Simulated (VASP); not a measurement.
# Pd: RPA pressure from two volumes

Pd, Fm-3m (no. 225), 1 atom in the cell. PBE, RPA total energies; PAW potentials Pd_GW (PBE set).

k mesh of the exchange step: 8 × 8 × 8; Volumes (share of the given one): 0.97, 1.03; Procedure: DFT and exact exchange, then all-in-one ACFDT on the same mesh.

## Input

INCAR.step1:
```
ALGO     = Normal         # electronic algorithm
EDIFF    = 1E-8           # SCF threshold, eV
ENCUT    = 350            # plane-wave cutoff, eV
GGA      = PE             # functional
ISMEAR   = 0              # smearing method
KPAR     = 8            
LASPH    = True           # aspherical terms in the spheres
LCHARG   = False          # write CHGCAR
LREAL    = False          # projectors in reciprocal space
LWAVE    = True           # write WAVECAR
PREC     = Accurate       # precision mode
SIGMA    = 0.05           # smearing width, eV
```

INCAR.step2, as INCAR.step1 but for:
```
- ALGO = Normal
- LWAVE = True
+ AEXX = 1.0
+ AGGAC = 0.0
+ ALDAC = 0.0
+ ALGO = Eigenval
+ LHFCALC = True
+ LWAVE = False
+ NELM = 1
+ PRECFOCK = Fast
```

INCAR.step3, as INCAR.step2 but for:
```
- AEXX = 1.0
- AGGAC = 0.0
- ALDAC = 0.0
- ALGO = Eigenval
- KPAR = 8
- LHFCALC = True
- NELM = 1
+ ALGO = ACFDT
+ NOMEGA = 24
```

KPOINTS:
```
Automatic mesh
0
Gamma
  8 8 8
  0 0 0
```

POSCAR.step1:
```
Pd
1.0
    0.0000000000      1.9268370395      1.9268370395
    1.9268370395      0.0000000000      1.9268370395
    1.9268370395      1.9268370395      0.0000000000
Pd
1
Direct
    0.0000000000      0.0000000000      0.0000000000
```

POSCAR.step4:
```
Pd
1.0
    0.0000000000      1.9657735307      1.9657735307
    1.9657735307      0.0000000000      1.9657735307
    1.9657735307      1.9657735307      0.0000000000
Pd
1
Direct
    0.0000000000      0.0000000000      0.0000000000
```

Commands (each step's output is kept before the next begins):
```
cat potpaw_PBE.64/Pd_GW/POTCAR > POTCAR
cp INCAR.step1 INCAR
cp POSCAR.step1 POSCAR
mpirun -np 8 vasp_std > vasp.out
cp INCAR.step2 INCAR
mpirun -np 8 vasp_std > vasp.out
rm WAVECAR CHG
cp INCAR.step3 INCAR
mpirun -np 8 vasp_std > vasp.out
rm WAVECAR CHG
cp INCAR.step1 INCAR
cp POSCAR.step4 POSCAR
mpirun -np 8 vasp_std > vasp.out
cp INCAR.step2 INCAR
mpirun -np 8 vasp_std > vasp.out
rm WAVECAR CHG
cp INCAR.step3 INCAR
mpirun -np 8 vasp_std > vasp.out
```

## Result

- RPA pressure (GPa): 2.1
- Volumes (Å³/atom): 14.308, 15.193
- Energy, smaller less larger volume (meV/atom): 11.4
- Pressure with exact exchange and no correlation (GPa): 11.1
- Pressure from correlation alone (GPa): -9.0
- Pressure in PBE (GPa): 7.1

The pressure is the energy difference between the two volumes (0.97 and 1.03 of the given one) over their difference.

VASP 6.6.1 took 342 s on 8 cores (Intel Xeon 6975P-C (Granite Rapids)), a shared host.
